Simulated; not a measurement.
Computed with DFT PBE, scalar-relativistic, plane waves, PAW. All cells share a 420 eV cutoff and Γ-centred k meshes spaced about 0.3 Å⁻¹ or finer (0.25 for metals, 2π included). No spin polarisation in the final relaxations.

All energies are static (0 K, no zero-point motion). All come from trial cells, and lower structures may exist.

Question: These unrelaxed guesses for Ca₃Zr₃N₂ are each relaxed within their symmetry. Order them by the energy at which they end, lowest first.
A.

```
CELL_PARAMETERS angstrom
3.40000 0.00000 0.00000
-1.70000 2.94449 0.00000
0.00000 0.00000 15.80000
ATOMIC_POSITIONS crystal
Ca 0.66667 0.33333 0.32000
Ca 0.33333 0.66667 0.68000
Ca 0.00000 0.00000 0.50000
Zr 0.00000 0.00000 0.00000
Zr 0.33333 0.66667 0.14600
Zr 0.66667 0.33333 0.85400
N 0.33333 0.66667 0.92700
N 0.66667 0.33333 0.07300
```

B.

```
CELL_PARAMETERS angstrom
3.40000 0.00000 0.00000
-1.70000 2.94449 0.00000
0.00000 0.00000 15.60000
ATOMIC_POSITIONS crystal
Ca 0.33333 0.66667 0.68300
Ca 0.66667 0.33333 0.31700
Ca 0.00000 0.00000 0.50000
Zr 0.66667 0.33333 0.84300
Zr 0.33333 0.66667 0.15700
Zr 0.00000 0.00000 0.00000
N 0.00000 0.00000 0.76900
N 0.00000 0.00000 0.23100
```

C.

```
CELL_PARAMETERS angstrom
3.30000 0.00000 0.00000
0.00000 3.30000 0.00000
0.00000 0.00000 14.20000
ATOMIC_POSITIONS crystal
Ca 0.00000 0.00000 0.66900
Ca 0.00000 0.00000 0.33100
Ca 0.50000 0.50000 0.50000
Zr 0.00000 0.00000 0.00000
Zr 0.50000 0.50000 0.84500
Zr 0.50000 0.50000 0.15500
N 0.00000 0.00000 0.15500
N 0.00000 0.00000 0.84500
```

Answer: A (ends in P-3m1, 0 meV/atom), C (ends in P4/mmm, 21 meV/atom), B (ends in P-3m1, 94 meV/atom).

A magnetic state wasn't ruled out in cells without spin, among them P4/mmm. Some candidate types were left out of the draw beforehand, so a known form may be missing.

Cost: 6 of the runs behind this (PBE cell relaxation; inputs of 8 atoms) took 19 s to 2.3 min of wall time each (median 78 s), on one thread of Intel Xeon at 2.7 GHz. Launch command: `dft run input.yaml --threads 1 --pin off --max-ram 2560MiB --backend cpu --events-out ev --progress --plain --runs-dir out`. The hosts were shared, so the times are rough. The program was a development build.
